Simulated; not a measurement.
Zincblende BAs was relaxed with r2SCAN, strained in 3 ways (changes of length per length), its atoms relaxed again with r2SCAN, and run with PBE. Calculated for a static, non-magnetic cell.

Epitaxial -5.09 % in the xy plane, free normal strain +2.35 %. Input:
```yaml
crystal:
  lattice:
    - [0.0, 2.2701215427, 2.4479674292]
    - [2.2701215427, 0.0, 2.4479674292]
    - [2.2701215427, 2.2701215427, 0.0]
  atoms:
    - { symbol: B, position: [0.0, 0.0, 0.0] }
    - { symbol: As, position: [0.25, 0.25, 0.25] }
kpoints:
  mp_grid: { grid: [10, 10, 10] }
  band_path:
    path:
      - [0.0, 0.0, 0.0]
      - [-0.5, -0.5, 0.0]
      - [-0.375, -0.375, 0.25]
      - [-0.375, 0.0, 0.375]
      - [0.0, 0.0, 0.5]
      - [-0.5, -0.25, 0.25]
      - [0.0, 0.403646, 0.403646]
    npoints: 1
hamiltonian:
  xc: pbe
scf:
  occupations: { method: fermi_dirac, width: 0.02 }
  n_extra_bands: 4
output:
  forces: true
  stress: true
  eigenvalues: true
```

Main results, then levels in eV from the Fermi energy at the points of the path (names of the unstrained zone, bands numbered from 0):
```
Crystal: 2 atoms, lattice volume = 25.231 Å³
Basis set: ecut = 420 eV, 493 PW (Γ)
Symmetry: 8 space group operations
Space group: I-4m2 (ITA 119)
k-points: 102 of 1000 (time reversal used)
Free energy (F): -5011.918204 eV
Fermi energy:    12.928683 eV
--- Forces (eV/Å), atoms counted from 1 ---
  atom   1  B       0.00000      0.00000      0.00000
  atom   2  As      0.00000      0.00000      0.00000
--- Stress (GPa, compression-positive) ---
       21.733730       0.000000       0.000000
        0.000000      21.733730       0.000000
        0.000000       0.000000       3.084551
  P = ⅓ Tr σ = 15.5173 GPa (155.173 kbar)
```
```tsv
point	band_5	band_6	band_7	band_8	band_9	band_10	band_11
Γ	-16.653	-1.082	-0.245	-0.245	2.736	2.736	3.215
X	-12.521	-9.903	-4.393	-4.393	1.426	1.566	11.558
U	-12.322	-9.362	-6.977	-3.733	2.172	6.109	9.275
K	-11.979	-8.885	-6.948	-4.540	1.186	4.815	8.658
L	-13.481	-9.878	-2.977	-1.963	2.185	4.482	4.725
W	-11.964	-9.022	-6.417	-6.167	5.036	5.923	7.276
(0,0.404,0.404)	-12.894	-7.925	-5.002	-4.838	0.259	1.409	9.537
```

The PBE gap is indirect, 0.50 eV (Γ to Γ–X (0.81 of the way from Γ)), below the direct gap of 2.98 eV at Γ. The mean pressure at these positions is +15.52 GPa, compression counted positive.

Epitaxial +1.22 % in the plane normal to [111], free normal strain -0.24 %. These blocks change:
```yaml
crystal:
  lattice:
    - [-0.023267985, 2.3977804035, 2.3977804035]
    - [2.3977804035, -0.023267985, 2.3977804035]
    - [2.3977804035, 2.3977804035, -0.023267985]
  atoms:
    - { symbol: B, position: [-0.0003711077, -0.0003711077, -0.0003711077] }
    - { symbol: As, position: [0.2503711077, 0.2503711077, 0.2503711077] }
kpoints:
  mp_grid: { grid: [10, 10, 10] }
  band_path:
    path:
      - [0.0, 0.0, 0.0]
      - [-0.5, -0.5, 0.0]
      - [-0.375, -0.375, 0.25]
      - [-0.375, 0.0, 0.375]
      - [0.0, 0.0, 0.5]
      - [-0.5, -0.25, 0.25]
      - [0.001302, 0.401042, 0.401042]
    npoints: 1
```

```
Crystal: 2 atoms, lattice volume = 27.973 Å³
Basis set: ecut = 420 eV, 537 PW (Γ)
Symmetry: 6 space group operations
Space group: R3m (ITA 160)
k-points: 116 of 1000 (time reversal used)
Free energy (F): -5012.101081 eV
Fermi energy:    11.328431 eV
--- Forces (eV/Å), atoms counted from 1 ---
  atom   1  B     -0.00741    -0.00741    -0.00741
  atom   2  As      0.00741      0.00741      0.00741
--- Stress (GPa, compression-positive) ---
       -0.740161       1.401915       1.401915
        1.401915      -0.740161       1.401915
        1.401915       1.401915      -0.740161
  P = ⅓ Tr σ = -0.7402 GPa (-7.402 kbar)
```
```tsv
point	band_5	band_6	band_7	band_8	band_9	band_10	band_11
Γ	-15.783	-0.646	-0.646	-0.553	2.560	2.560	2.742
X	-11.736	-8.990	-4.652	-4.509	0.759	0.957	10.484
U	-11.755	-8.626	-6.370	-4.065	1.356	5.011	8.439
K	-11.808	-8.620	-6.401	-3.940	1.537	4.727	8.402
L	-13.040	-9.207	-2.374	-2.342	1.983	4.113	4.239
W	-11.590	-8.547	-5.937	-5.649	4.627	5.182	6.098
(0.001,0.401,0.401)	-12.620	-7.844	-4.432	-4.291	0.588	1.671	9.562
```

With PBE the valence top lies at Γ and the conduction bottom at Γ–X (0.80 of the way from Γ), 1.14 eV higher; the smallest vertical gap, at Γ, is 3.11 eV. The mean pressure at these positions is -0.74 GPa, compression counted positive.

Task: Xy shear, engineering strain (angle) -2.87 % gives these blocks instead:
```yaml
crystal:
  lattice:
    - [-0.0343233001, 2.3918676038, 2.3918676038]
    - [2.3918676038, -0.0343233001, 2.3918676038]
    - [2.3575443036, 2.3575443036, 0.0]
  atoms:
    - { symbol: B, position: [-0.0011603592, -0.0011603592, 0.0011603592] }
    - { symbol: As, position: [0.2511603592, 0.2511603592, 0.2488396408] }
kpoints:
  mp_grid: { grid: [10, 10, 10] }
  band_path:
    path:
      - [0.0, 0.0, 0.0]
      - [-0.5, -0.5, 0.0]
      - [-0.375, -0.375, 0.25]
      - [-0.375, 0.0, 0.375]
      - [0.0, 0.0, 0.5]
      - [-0.5, -0.25, 0.25]
      - [0.421875, 0.421875, 0.0]
    npoints: 1
output:
  forces: true
  stress: true
  eigenvalues: true
  write_density: true
  write_potential: true
  elf: true
  volumetric_format: npy
```
What comes out?

Result:
```
Crystal: 2 atoms, lattice volume = 27.362 Å³
Basis set: ecut = 420 eV, 531 PW (Γ)
Symmetry: 4 space group operations
Space group: Imm2 (ITA 44)
k-points: 171 of 1000 (time reversal used)
Free energy (F): -5012.091420 eV
Fermi energy:    11.669277 eV
--- Forces (eV/Å), atoms counted from 1 ---
  atom   1  B       0.00000      0.00000    -0.02249
  atom   2  As      0.00000      0.00000      0.02249
--- Stress (GPa, compression-positive) ---
        2.313099       4.355347       0.000000
        4.355347       2.313099       0.000000
        0.000000       0.000000       2.165303
  P = ⅓ Tr σ = 2.2638 GPa (22.638 kbar)
```
```tsv
point	band_5	band_6	band_7	band_8	band_9	band_10	band_11
Γ	-15.975	-0.709	-0.618	-0.498	2.447	2.579	2.897
X	-11.821	-9.102	-4.876	-4.444	0.547	1.146	10.678
U	-11.779	-8.731	-6.475	-4.259	1.176	5.364	8.589
K	-11.856	-8.721	-6.522	-4.073	1.443	4.934	8.477
L	-13.016	-9.347	-2.537	-2.489	1.865	4.021	4.199
W	-11.662	-8.634	-6.064	-5.767	4.587	5.299	6.115
(0.422,0.422,0)	-12.453	-8.306	-4.737	-4.308	0.508	1.527	10.074
```
The PBE gap is indirect, 1.01 eV (Γ to Γ–X (0.84 of the way from Γ)), below the direct gap of 2.95 eV at Γ. The mean pressure at these positions is +2.26 GPa, compression counted positive.

Spin-orbit coupling is left out.

Time and hardware: 3 timed runs behind this (PBE single point; inputs of 2 atoms) took 2.3 to 3.7 s of wall time each, on 4 threads (processor not recorded). Launch command: `dft run input.yaml --threads 4 --pin off --max-ram 3686MiB --backend cpu --events-out ev --progress --plain --runs-dir out`. The program was a development build.
